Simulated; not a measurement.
All numbers below come from DFT PBE, scalar-relativistic, plane waves, PAW. Settings: cutoff 420 eV, Γ-centred meshes spaced at most about 0.3 Å⁻¹, and about 0.25 Å⁻¹ or finer for metals (2π included), Gaussian smearing. No spin polarisation.

All energies are static (0 K, no zero-point motion).

Two forms of Y₂Be₂Pb were relaxed alike.

A.

```xyz
5
Lattice="5.3499 0.0000 0.0000 0.0000 5.3499 0.0000 0.0000 0.0000 3.9760" Properties=species:S:1:pos:R:3 pbc="T T T"
Y     0.0000    2.6750    1.9880
Y     2.6750    0.0000    1.9880
Be    2.6750    2.6750    1.0045
Be    2.6750    2.6750    2.9715
Pb    0.0000    0.0000    0.0000
```

B.

```xyz
5
Lattice="-1.7029 1.7029 9.4623 1.7029 -1.7029 9.4623 1.7029 1.7029 -9.4623" Properties=species:S:1:pos:R:3 pbc="T T T"
Y     0.0000    0.0000   11.7488
Y     0.0000    0.0000    7.1758
Be    1.7029    0.0000    4.7312
Be    0.0000    1.7029    4.7312
Pb    0.0000    0.0000    0.0000
```

Problem. Which would you expect to be lower, and how large is the difference?

Solution. A is lower, by 72 meV/atom. A has space group P4/mmm (No. 123), 22.8 Å³/atom and no gap on its mesh; B has space group I4/mmm (No. 139), 22.0 Å³/atom and no gap. Counting all near atoms (those within 1.25 times the shortest distance at each site; a plus sign parts nearer from farther groups), A has Y 4+4, Be 2, Pb 8+10 and B has Y 4+8, Be 4+4, Pb 12. The lower one is the more open, so pressure narrows the difference. Even the lower one lies +0.10 eV/atom against the reference forms of the elements (uncorrected), so neither is stable at this level. In A, Y is surrounded by 4 Be at 2.85 Å, 4 Pb at 3.33 Å and 6 Y at 3.78–3.98 Å; around Be lie 2 Be at 1.97–2.01 Å and 4 Y at 2.85 Å; Pb is surrounded by 8 Y at 3.33 Å. In B, around Y lie 4 Be at 2.98 Å, 4 Pb at 3.32 Å and 4 Y at 3.41 Å; Be is surrounded by 4 Be at 2.41 Å and 4 Y at 2.98 Å; around Pb lie 8 Y at 3.32 Å and 4 Pb at 3.41 Å. Both come from invented guesses. The lowest form computed isn't among them: it has space group C2/m (No. 12), 21.4 Å³/atom and lies 287 meV/atom below the best shown.

These runs have no spin–orbit coupling, which can matter for Pb. Cells relaxed within their symmetry can be saddle points. Some candidate types were left out of the draw beforehand, so a known form may be missing.
